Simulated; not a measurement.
## Calculated 187Re nuclear quadrupole resonance for ReH4NO4

Cell: an entry of the Crystallography Open Database (COD; perhaps a calculated or model structure) whose atoms were relaxed with PBE, the cell held.

```cif
data_ReH4NO4
_symmetry_space_group_name_H-M 'I4_1/a:1'
_symmetry_Int_Tables_number 88
_cell_length_a 6.0009
_cell_length_b 6.0009
_cell_length_c 12.4466
_cell_angle_alpha 90.000
_cell_angle_beta 90.000
_cell_angle_gamma 90.000
loop_
_atom_site_label
_atom_site_type_symbol
_atom_site_symmetry_multiplicity
_atom_site_Wyckoff_symbol
_atom_site_fract_x
_atom_site_fract_y
_atom_site_fract_z
Re Re 4 b 0.5000 0.0000 0.2500
H H 16 f 0.9549 0.3684 0.2993
N N 4 a 0.0000 0.5000 0.2500
O O 16 f 0.7056 0.1194 0.1698
```

One atom of each set is listed; the run and its k-mesh use a cell of 20 atoms with edges of 7.53, 7.53, 7.53 Å.

Method: Kohn–Sham DFT, r2SCAN, plane waves and PAW, scalar-relativistic, 500 eV cutoff, Γ-centred 5×5×5 k-points, Fermi–Dirac smearing 0.02 eV.

187Re: I = 5/2, Q = 2070 mb (year-2017 value). Static lattice, zero field.

Problem. Predict the zero-field 187Re lines of each site.

Solution. For I = 5/2 and η = 0 the lines are 3|C_Q|/20 and twice that; η pulls their ratio below 2.

| site | atoms | V_zz (10²¹ V/m²) | C_Q (MHz) | η | line frequencies (MHz) |
| --- | --- | --- | --- | --- | --- |
| Re | 2 | 0.90 | 44.9 | 0.00 | 6.74, 13.5 |

Problem. And for ¹⁸⁵Re (I = 5/2, Q = 2180 mb) on Re?

Solution. C_Q scales with Q to 47.3 MHz, with lines at 7.10, 14.2 MHz.

An axis of threefold or higher order runs through Re, so V_zz lies along it and η is zero.

The largest force is 0.7 eV/Å, so the atoms aren't at the calculated equilibrium and relaxing them would move these values. Spin–orbit coupling is left out, which by the program's warning shifts gradients at and beside heavy atoms such as Re by some per cent, and by up to a factor of two.

Hardware: 1 thread of Arm Neoverse V2 (aarch64; 8 cores open to the job, memory cap 2.5 GiB, no GPU), a shared host with a load of 0.5 a core. Wall time 51 s, CPU time 51 s, peak memory 1.6 GiB.
